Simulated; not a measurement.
# Sn₂F: competing structures

The calculation used an electronic-structure code, DFT PBE, scalar-relativistic, plane waves, PAW. All cells share a 420 eV cutoff and Γ-centred k meshes spaced at most about 0.3 Å⁻¹ (about 0.25 or finer for metals, 2π included). No spin polarisation.

Formation energies are uncorrected and refer to the elements' standard structures at the same level (F₂ as a molecule). The references include grey tin.

Temperature and zero-point effects are left out. Larger cells and other orderings weren't all tried, so the list isn't exhaustive. Weakly bound directions are ill-defined at this level, which has no dispersion term (P6_3/mmc), and this can change margins and order among such cells. In Immm, P-3m1, P6/mmm at 22.7 Å³/atom, P6/mmm at 22.1 Å³/atom, F-43m and others an odd number of electrons in the primitive cell allows no gap without spin; a larger cell or a magnetic state could open one.

Invented guesses were relaxed alike, and ends that match in structure were merged. ΔE counts from the first row. Coordination counts F atoms around Sn (those within 1.25 times the shortest such distance or 1.15 times the sum of covalent radii, 1.27 where that leaves under three; the shortest distance is added where it exceeds 1.18 times the sum of covalent radii; a slash parts the counts of unlike sites). The ends were matched against large subsets of the Crystallography Open Database and the Materials Project, so a missing match doesn't prove that a structure is unreported.

```tsv
#	reached from	type and space group	atoms	Å³/atom	coordination	ΔE (meV/atom)	gap on mesh (eV)	in databases
1	anti-CaCl2 type (Pnnm), changed on relaxing	Immm (No. 71)	3	23.5	Sn 1	0	0.00	no match
2	Hf2S type (P6_3/mmc)	P6_3/mmc (No. 194)	6	21.8	Sn 3 from 2.8 Å	127	0.00	no match
3	random cell	P-3m1 (No. 164)	3	21.4	Sn 3 from 2.8 Å	139	0.00	no match
4	cuprite type (Pn-3m)	cuprite, Pn-3m (No. 224)	6	26.8	Sn 2 from 2.4 Å	233	0.00	no match
5	random cell	P6/mmm (No. 191)	3	22.7	Sn 3 from 2.9 Å	246	0.00	no match
6	EuGa2 type (P6/mmm)	P6/mmm (No. 191)	3	22.1	Sn 6 from 3.3 Å	326	0.00	no match
7	Cu2Se type (F-43m)	F-43m (No. 216)	3	25.1	Sn 4 from 2.9 Å/6 from 3.4 Å	339	0.00	no match
8	random cell	anti-fluorite, Fm-3m (No. 225)	3	23.0	Sn 4 from 2.8 Å	400	0.00	no match
9	PrIr2 type (Fd-3m)	Fd-3m (No. 227)	6	25.5	Sn 6 from 3.5 Å	607	0.00	no match
```

The lowest: Space group Immm (No. 71), orthorhombic, a = 3.323 Å, b = 5.413 Å, c = 7.826 Å. Sn is surrounded by 1 F at 2.24 Å and 7 Sn at 3.22–3.36 Å; F has 2 Sn at 2.24 Å. Its energy over the elements is −0.93 eV/atom. A negative formation energy is needed for stability but isn't enough: competing phases decide. An observed structure of this formula, if there is one, may be missing.

```cif
data_structure
_symmetry_space_group_name_H-M 'Immm'
_symmetry_Int_Tables_number 71
_cell_length_a 3.3228
_cell_length_b 5.4130
_cell_length_c 7.8256
_cell_angle_alpha 90.000
_cell_angle_beta 90.000
_cell_angle_gamma 90.000
_cell_volume 140.75
loop_
_atom_site_label
_atom_site_type_symbol
_atom_site_symmetry_multiplicity
_atom_site_Wyckoff_symbol
_atom_site_fract_x
_atom_site_fract_y
_atom_site_fract_z
_atom_site_occupancy
Sn1 Sn 4 i 0.50000 0.50000 0.21438 1
F1 F 2 a 0.00000 0.00000 0.00000 1
```

The second: Space group P6_3/mmc (No. 194), hexagonal, a = 3.275 Å, c = 14.070 Å. Around Sn lie 3 F at 2.76 Å, 6 Sn at 3.27 Å and 3 Sn at 3.56 Å; F has 6 Sn at 2.76 Å and 6 F at 3.27 Å (long against covalent radii, as for large ions). Counting F atoms around Sn, the first has Sn 1 and the second has Sn 3 from 2.8 Å. Cells relaxed within their symmetry can be saddle points.

```
Sn F
1.0
     3.27463    0.00000    0.00000
    -1.63731    2.83591    0.00000
     0.00000    0.00000   14.06969
Sn F
4 2
Direct
  0.66667 0.33333 0.89278
  0.33333 0.66667 0.39278
  0.66667 0.33333 0.60722
  0.33333 0.66667 0.10722
  0.00000 0.00000 0.75000
  0.00000 0.00000 0.25000
```

Some types were kept out of the candidates beforehand, so the set may lack a known form.
